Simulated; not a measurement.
Here is an unrelaxed guess for RbYAl3.

Space group P6/mmm (No. 191). a = 4.592 Å, b = 4.592 Å, c = 7.043 Å, α = 90.00°, β = 90.00°, γ = 120.00°
```csv
atom,site,symmetry,x,y,z
Rb,1b,6/mmm,0.0000,0.0000,0.5000
Y,1a,6/mmm,0.0000,0.0000,0.0000
Al,3f,mmm,0.5000,0.0000,0.0000
```

These are results of an electronic-structure code, DFT PBE, scalar-relativistic, plane waves, PAW, not measurements. Plane waves to 420 eV, a k mesh through Γ of 6×6×4 on the computed 5-atom cell and Gaussian smearing (0.10 eV); no spin polarisation.

The zero of energy is the elements' standard structures at the same level; no fitted shifts are applied.

Problem. How far from equilibrium is it?

Solution. The pressure is 40.2 GPa (the mean over three directions, positive in compression), the largest force is 0.00 eV/Å (symmetry fixes the atoms), and the energy is +2.46 eV/atom against the elements. The shortest distance is 2.30 Å.

Problem. How much does it gain on relaxing, and where does it end?

Solution. Relaxing gains about 2.1 eV/atom (the start's value is from the coarse mesh, so the gain is rough) in 13 ionic steps and ends at +0.37 eV/atom on the finer mesh. The symmetry stays P6/mmm (No. 191). The volume per atom grows by 69.8 %, from 25.7 to 43.7 Å³. The shortest distance goes from 2.30 Å (Y–Al and Al–Al) to 2.93 Å (Y–Al and Al–Al). The ratio c/a of the conventional cell changes by a factor of 0.82. Conventional cell: a = 5.850 Å, c = 7.372 Å. Rb has 2 Y at 3.69 Å; Y is surrounded by 6 Al at 2.93 Å and 2 Rb at 3.69 Å; Al is surrounded by 4 Al at 2.93 Å and 2 Y at 2.93 Å.

The last run used a 6×6×6 mesh for its 5-atom cell and Gaussian smearing of 0.10 eV. The relaxation can't lower the symmetry of the start. A structure relaxed within its symmetry needn't be a true minimum. Another cell of RbYAl3 relaxed alike, in Cmc2_1, lies 185 meV/atom lower, so this cell isn't the stable form at this level.

Wall-clock times, where recorded: PBE single point (5 atoms), 1.8 s; PBE cell relaxation (3 runs, 5 to 10 atoms), 15 s to 4.3 min each. They ran on one thread of Intel Xeon 6975P-C (Granite Rapids). Launch command: `dft run input.yaml --threads 1 --pin off --max-ram 2560MiB --backend cpu --events-out ev --progress --plain --runs-dir out`. This isn't a like-for-like benchmark. The hosts were shared, so the times are rough. The program was a development build.
